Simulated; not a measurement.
All numbers below come from DFT PBE, scalar-relativistic, plane waves, PAW. All cells share a 420 eV cutoff and Γ-centred k meshes spaced about 0.3 Å⁻¹ or finer (0.25 for metals, 2π included). No spin polarisation in the final relaxations.

All energies are static (0 K, no zero-point motion). All come from trial cells, and lower structures may exist.

Question: Order these relaxed structures of SrZrO₂ by energy, lowest first, with the energy over the lowest of them.
A.

```cif
data_structure
_symmetry_space_group_name_H-M 'P6_3/mmc'
_symmetry_Int_Tables_number 194
_cell_length_a 3.3011
_cell_length_b 3.3011
_cell_length_c 11.8797
_cell_angle_alpha 90.000
_cell_angle_beta 90.000
_cell_angle_gamma 120.000
_cell_volume 112.11
loop_
_atom_site_label
_atom_site_type_symbol
_atom_site_symmetry_multiplicity
_atom_site_Wyckoff_symbol
_atom_site_fract_x
_atom_site_fract_y
_atom_site_fract_z
_atom_site_occupancy
Sr1 Sr 2 a 0.00000 0.00000 0.00000 1
Zr1 Zr 2 d 0.33333 0.66667 0.75000 1
O1 O 4 f 0.66667 0.33333 0.86395 1
```

B.

```cif
data_structure
_symmetry_space_group_name_H-M 'P-6m2'
_symmetry_Int_Tables_number 187
_cell_length_a 3.2986
_cell_length_b 3.2986
_cell_length_c 5.9539
_cell_angle_alpha 90.000
_cell_angle_beta 90.000
_cell_angle_gamma 120.000
_cell_volume 56.10
loop_
_atom_site_label
_atom_site_type_symbol
_atom_site_symmetry_multiplicity
_atom_site_Wyckoff_symbol
_atom_site_fract_x
_atom_site_fract_y
_atom_site_fract_z
_atom_site_occupancy
Sr1 Sr 1 f 0.66667 0.33333 0.50000 1
Zr1 Zr 1 a 0.00000 0.00000 0.00000 1
O1 O 2 h 0.33333 0.66667 0.22669 1
```

C.

```cif
data_structure
_symmetry_space_group_name_H-M 'P4/mmm'
_symmetry_Int_Tables_number 123
_cell_length_a 4.2232
_cell_length_b 4.2232
_cell_length_c 3.6567
_cell_angle_alpha 90.000
_cell_angle_beta 90.000
_cell_angle_gamma 90.000
_cell_volume 65.22
loop_
_atom_site_label
_atom_site_type_symbol
_atom_site_symmetry_multiplicity
_atom_site_Wyckoff_symbol
_atom_site_fract_x
_atom_site_fract_y
_atom_site_fract_z
_atom_site_occupancy
Sr1 Sr 1 d 0.50000 0.50000 0.50000 1
Zr1 Zr 1 a 0.00000 0.00000 0.00000 1
O1 O 2 f 0.50000 0.00000 0.00000 1
```

Answer: C (0 meV/atom), A (139 meV/atom), B (152 meV/atom). Forms: C P4/mmm; A P6_3/mmc; B P-6m2. Counting O atoms around Sr and Zr (those within 1.25 times the shortest such distance or 1.15 times the sum of covalent radii, 1.27 where that leaves under three): C has Sr 8, Zr 4; A has Sr 6, Zr 6; B has Sr 6, Zr 6.

The k mesh leaves some 4 meV/atom of noise in the energy of each metallic cell. With atoms moved at random, P4/mmm came back. Without a clear test, and held by symmetry: P6_3/mmc and P-6m2.

Some structure types and database cells were kept out of the candidates from the start, so a known form may be missing.

Timing: 6 of the runs behind this (PBE cell relaxation; inputs of 4 to 8 atoms) took 21 s to 3.4 min of wall time each (median 67 s), on one thread of Intel Xeon at 2.5 GHz (Skylake/Cascade Lake). Launch command: `dft run input.yaml --threads 1 --pin off --max-ram 2560MiB --backend cpu --events-out ev --progress --plain --runs-dir out`. The hosts were shared, so the times are rough. The program was a development build.
